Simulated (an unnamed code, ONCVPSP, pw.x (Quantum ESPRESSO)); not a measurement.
Zn: does the ONCV potential hold in the solid?

* Element: Zn (Z = 30)
* Generator: ONCVPSP 4.0.1.1 (patched build)
* Type: optimised norm-conserving Vanderbilt (ONCV)
* Functional: PBEsol
* Relativity: scalar-relativistic
* Frozen core: [Ar]
* Valence charge: 12
* Reference configuration: 3d10 4s1 4p1
* Partial waves: 4s: rc 2.25 bohr, ncon 4, nbas 7, qcut 4.2 1/bohr, 2 projectors, debl 0.9 Ha; 4p: rc 2.70 bohr, ncon 4, nbas 7, qcut 4.8 1/bohr, 2 projectors, debl 2.3 Ha; 3d: rc 1.50 bohr, ncon 4, nbas 9, qcut 14 1/bohr, 2 projectors, debl 1 Ha
* Local potential: polynomial inside 1.10 bohr (lpopt 5, dvloc0 0 Ha)
* Core correction: Teter function, fcfact 2.5, rcfact 1.55

Atomic tests: cutoffs needed: 61 Ha and 69 Ha (the cutoffs (Ha) at which the residual kinetic energy of the hardest occupied pseudo-wave falls to 1 and 0.1 mHa per electron); ghost test: ghosts flagged at negative energy: s at -8.4 eV; GHOST(+) flagged for p at 125.0 eV; a true bound ghost makes a file unfit for plane-wave use; configuration tests: 2 of 4 tests not solved or not reliable.

Crystal test: fcc Zn in pw.x 7.5, no spin, 15³ k-points, Fermi–Dirac smearing 0.01 Ry, cutoffs 160/640 Ry. The lattice is a test structure that the element need not adopt, and mesh and smearing are coarse.

pw.x input:

```
&control
  calculation='scf', prefix='x', pseudo_dir='./', outdir='./tmp', tstress=.true., disk_io='none'
/
&system
  ibrav=0, nat=1, ntyp=1, ecutwfc=160, ecutrho=640, nbnd=14,
  occupations='smearing', smearing='fd', degauss=0.01
/
&electrons
  conv_thr=1e-09, mixing_beta=0.4, electron_maxstep=70
/
ATOMIC_SPECIES
Zn 1.0 Zn.UPF
CELL_PARAMETERS angstrom
  0.00000000 1.92123004 1.92123004
  1.92123004 0.00000000 1.92123004
  1.92123004 1.92123004 0.00000000
ATOMIC_POSITIONS crystal
Zn 0.0000 0.0000 0.0000
K_POINTS automatic
15 15 15 0 0 0
```

```bash
pw.x < Zn.scf.in > Zn.scf.out
```

Problem. How does the run end?

Solution. It converges; the pressure is -7.95 GPa against -0.21 GPa from all-electron LAPW. The largest radius (2.70 bohr) exceeds half the bond length (2.57 bohr), so the spheres overlap, which is one possible source of error among others. This is a poor potential for the solid. Note: ghosts flagged at negative energy: s at -8.4 eV; GHOST(+) flagged for p at 125.0 eV. A true bound ghost makes a file unfit for plane-wave use. Atomic configuration tests: 2 of 4 tests not solved or not reliable. The log shows:

```
     scf convergence threshold =      1.0E-09
     Exchange-correlation= PBESOL
     number of k points=   120  Fermi-Dirac smearing, width (Ry)=  0.0100
     iteration #  1     ecut=   160.00 Ry     beta= 0.40
     total energy              =    -132.20620559 Ry
     estimated scf accuracy    <       0.17551024 Ry
     iteration #  2     ecut=   160.00 Ry     beta= 0.40
     total energy              =    -132.24668907 Ry
     estimated scf accuracy    <       0.35328173 Ry
     iteration #  3     ecut=   160.00 Ry     beta= 0.40
     total energy              =    -132.25792905 Ry
     estimated scf accuracy    <       0.02693954 Ry
     iteration #  4     ecut=   160.00 Ry     beta= 0.40
     total energy              =    -132.25382742 Ry
     estimated scf accuracy    <       0.06655724 Ry
     [... 11 iterations left out ...]
     iteration # 16     ecut=   160.00 Ry     beta= 0.40
     total energy              =    -132.26531349 Ry
     estimated scf accuracy    <          9.3E-09 Ry
     iteration # 17     ecut=   160.00 Ry     beta= 0.40
     total energy              =    -132.26531349 Ry
     estimated scf accuracy    <          7.3E-09 Ry
     iteration # 18     ecut=   160.00 Ry     beta= 0.40
     total energy              =    -132.26531349 Ry
     estimated scf accuracy    <          4.1E-09 Ry
     iteration # 19     ecut=   160.00 Ry     beta= 0.40
     the Fermi energy is    11.7943 ev
!    total energy              =    -132.26531349 Ry
     estimated scf accuracy    <          9.4E-10 Ry
     smearing contrib. (-TS)   =      -0.00820861 Ry
     The total energy is F=E-TS. E is the sum of the following terms:
     one-electron contribution =     -46.25336718 Ry
     hartree contribution      =      38.95078864 Ry
     xc contribution           =     -34.03010701 Ry
     ewald contribution        =     -90.92441933 Ry
     convergence has been achieved in  19 iterations
          total   stress  (Ry/bohr**3)                   (kbar)     P=      -79.54
     Message from routine punch:
     Nothing written, as per user request (disk_io='none')
```

One of the runs behind this, made with ONCVPSP, needed 2.9 s (wall time) on one thread of Intel Xeon 6975P-C. Command: `oncvpsp.x < Zn.dat > Zn.out`. The machine was shared, so the time is rough.
